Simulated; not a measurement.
**Harmonic thermodynamics of Cu₂Si**

Method: DFT PBE, scalar-relativistic, plane waves, PAW. Plane waves to 420 eV; Γ-centred k mesh 10×10×8; Fermi-Dirac smearing of 0.15 eV. No spin polarisation. Phonons by linear response, acoustic sum rule imposed.

The cell, relaxed at this level:
```cif
data_structure
_symmetry_space_group_name_H-M 'C2/c'
_symmetry_Int_Tables_number 15
_cell_length_a 7.6825
_cell_length_b 4.3876
_cell_length_c 5.1929
_cell_angle_alpha 90.000
_cell_angle_beta 121.960
_cell_angle_gamma 90.000
_cell_volume 148.51
loop_
_atom_site_label
_atom_site_type_symbol
_atom_site_symmetry_multiplicity
_atom_site_Wyckoff_symbol
_atom_site_fract_x
_atom_site_fract_y
_atom_site_fract_z
_atom_site_occupancy
Si1 Si 4 e 0.00000 0.08954 0.75000 1
Cu1 Cu 8 f 0.83312 0.40941 0.24880 1
```

The cell was found from a structure generator's guess, not taken from experiment. In a metal, frequencies and elastic constants depend on the k mesh and the smearing, soft modes and shear constants most. The q mesh is coarse, so values between its points are rough.

Force constants from linear response on a 2×2×2 q mesh, interpolated to a fine mesh.

Question: What is the zero-point energy per atom?

Answer: 31.4 meV.

Question: How large are the vibrational entropy and heat capacity at 300 K?

Answer: S = 4.01 k_B and C_V = 2.82 k_B per atom, 94 % of the Dulong–Petit value.

Question: Tabulate them against temperature.

Answer:
```tsv
T (K)	F_vib (meV/atom)	S (k_B/atom)	C_V (k_B/atom)
100	27.4	1.31	1.88
200	8.8	2.90	2.62
300	-21.2	4.01	2.82
400	-59.5	4.83	2.90
500	-104.0	5.48	2.93
600	-153.7	6.02	2.95
700	-207.6	6.48	2.97
800	-265.1	6.87	2.97
900	-325.9	7.22	2.98
1000	-389.5	7.54	2.98
```

Run time: the PBE phonon run behind this needed 28 min (wall time) on 4 threads of Arm Neoverse V2, with a peak memory of 4.1 GiB. Command: `dft run input.yaml --threads 4 --pin off --max-ram 8192MiB --backend cpu --events-out ev --progress --plain --runs-dir out`. The host was shared, so the time is rough. The program was a development build.
